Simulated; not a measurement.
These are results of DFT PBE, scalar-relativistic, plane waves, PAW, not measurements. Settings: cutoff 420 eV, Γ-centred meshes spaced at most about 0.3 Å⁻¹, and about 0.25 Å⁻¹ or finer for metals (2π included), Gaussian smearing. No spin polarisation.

These are static total energies at zero pressure.

**Question.** Which of these relaxed structures of Li2B3 is the lowest in energy?
1.

```cif
data_structure
_symmetry_space_group_name_H-M 'C2/m'
_symmetry_Int_Tables_number 12
_cell_length_a 11.4392
_cell_length_b 2.9175
_cell_length_c 6.4841
_cell_angle_alpha 90.000
_cell_angle_beta 95.461
_cell_angle_gamma 90.000
_cell_volume 215.42
loop_
_atom_site_label
_atom_site_type_symbol
_atom_site_symmetry_multiplicity
_atom_site_Wyckoff_symbol
_atom_site_fract_x
_atom_site_fract_y
_atom_site_fract_z
_atom_site_occupancy
Li1 Li 4 i 0.82211 0.50000 0.83712 1
Li2 Li 4 i 0.95256 0.00000 0.26095 1
B1 B 4 i 0.93055 0.50000 0.53608 1
B2 B 4 i 0.85506 0.00000 0.57569 1
B3 B 4 i 0.79213 0.50000 0.42504 1
```

2.

```cif
data_structure
_symmetry_space_group_name_H-M 'Cmce'
_symmetry_Int_Tables_number 64
_cell_length_a 3.5554
_cell_length_b 8.1503
_cell_length_c 5.5683
_cell_angle_alpha 90.000
_cell_angle_beta 90.000
_cell_angle_gamma 90.000
_cell_volume 161.36
loop_
_atom_site_label
_atom_site_type_symbol
_atom_site_symmetry_multiplicity
_atom_site_Wyckoff_symbol
_atom_site_fract_x
_atom_site_fract_y
_atom_site_fract_z
_atom_site_occupancy
Li1 Li 8 f 0.00000 0.16068 0.90305 1
B1 B 8 e 0.75000 0.42426 0.75000 1
B2 B 4 b 0.00000 0.00000 0.50000 1
```

3.

```cif
data_structure
_symmetry_space_group_name_H-M 'R-3m:H'
_symmetry_Int_Tables_number 166
_cell_length_a 3.5484
_cell_length_b 3.5484
_cell_length_c 11.5172
_cell_angle_alpha 90.000
_cell_angle_beta 90.000
_cell_angle_gamma 120.000
_cell_volume 125.59
loop_
_atom_site_label
_atom_site_type_symbol
_atom_site_symmetry_multiplicity
_atom_site_Wyckoff_symbol
_atom_site_fract_x
_atom_site_fract_y
_atom_site_fract_z
_atom_site_occupancy
Li1 Li 6 c 0.66667 0.33333 0.21817 1
B1 B 9 e 0.50000 0.50000 0.00000 1
```

4.

```cif
data_structure
_symmetry_space_group_name_H-M 'P6/mmm'
_symmetry_Int_Tables_number 191
_cell_length_a 3.4438
_cell_length_b 3.4438
_cell_length_c 6.4597
_cell_angle_alpha 90.000
_cell_angle_beta 90.000
_cell_angle_gamma 120.000
_cell_volume 66.34
loop_
_atom_site_label
_atom_site_type_symbol
_atom_site_symmetry_multiplicity
_atom_site_Wyckoff_symbol
_atom_site_fract_x
_atom_site_fract_y
_atom_site_fract_z
_atom_site_occupancy
Li1 Li 2 e 0.00000 0.00000 0.27016 1
B1 B 3 g 0.50000 0.00000 0.50000 1
```

**Answer.** 1. The next of these, cell 2, lies 78 meV/atom higher. Forms: cell 1 C2/m; cell 2 Cmce; cell 3 R-3m; cell 4 P6/mmm. Counting B atoms around Li (those within 1.25 times the shortest such distance or 1.15 times the sum of covalent radii; a plus sign parts nearer from farther groups; a slash parts the counts of unlike sites): cell 1 has Li 6/6+2; cell 2 has Li 9; cell 3 has Li 6+3; cell 4 has Li 6. Cell 1 holds B–B nets (shortest 1.68 Å); cell 2 holds B–B nets (shortest 1.76 Å); cell 3 holds B–B nets (shortest 1.77 Å); cell 4 holds B–B nets (shortest 1.72 Å). All come from invented guesses.

For metals, differences of a few meV/atom aren't resolved. Weakly bound directions are ill-defined at this level, which has no dispersion term (P6/mmm), and this can change margins and order among such cells. Cells relaxed within their symmetry can be saddle points. Some candidate types were left out of the draw beforehand, so a known form may be missing.
